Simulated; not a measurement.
Method: DFT PBE, scalar-relativistic, plane waves, PAW. Cutoff 420 eV, Γ-centred meshes of about 0.25 Å⁻¹ or finer for metals and 0.3 Å⁻¹ for insulators (2π included), Gaussian smearing. No spin polarisation.

Structures of Cs3InO2, relaxed with PBE:

A.

```
Cs In O
1.0
     5.57725    0.00000    0.00000
     0.00000    5.57725    0.00000
     0.00000    0.00000    6.88796
Cs In O
3 1 2
Direct
  0.50000 0.50000 0.14608
  0.00000 0.50000 0.67918
  0.50000 0.00000 0.67918
  0.00000 0.00000 0.22637
  0.50000 0.50000 0.51632
  0.00000 0.00000 0.93750
```

B.

```
Cs In O
1.0
     3.74782    0.00000    0.00000
     0.00000    5.32900    5.53031
     0.00000   -5.32900    5.53031
Cs In O
3 1 2
Direct
  0.50000 0.80789 0.80789
  0.00000 0.31014 0.64432
  0.00000 0.64432 0.31014
  0.50000 0.14332 0.14332
  0.00000 0.02921 0.02921
  0.50000 0.56512 0.56512
```

With PBE the energies per atom relative to A are: B −35 meV.

Question: What do the differences become with r2SCAN (500 eV) at these PBE geometries?

Answer: The order stays B < A.

```
cell  group  coarse PBE screen (meV/atom, to 10)  PBE, fine mesh (meV/atom)  r2SCAN at the PBE cell (meV/atom)  r2SCAN pressure (GPa)  gap PBE (eV)  gap r2SCAN (eV)
   A   P4mm                                    0                          0                                  0                   -1.0          0.30             0.39
   B   Amm2                                  -30                        -35                                -42                   -0.9          0.98             1.12
```

Energies count from A, gaps are read on the mesh, and pressure is positive in compression.

Kohn–Sham gaps at this level usually fall short of measured ones. Small gaps are read on the mesh alone, and bands can cross between its points. B has imaginary phonons (to 26i cm⁻¹), so it is a saddle point at this level. Other cells relaxed within their symmetry can be saddle points.

Wall-clock times, where recorded: r2SCAN single point (2 runs, 6 atoms), 55 to 83 s each on one thread; PBE cell relaxation (2 runs, 6 atoms), 68 s to 4.2 min each on one thread; PBE phonon run, 11 min on 3 threads. They ran on AMD EPYC 7R43 (Zen 3). Launch command of the longest: `dft run input.yaml --threads 3 --pin off --max-ram 7680MiB --backend cpu --events-out ev --progress --plain --runs-dir out`. This isn't a like-for-like benchmark. The hosts were shared, and the program was a development build.
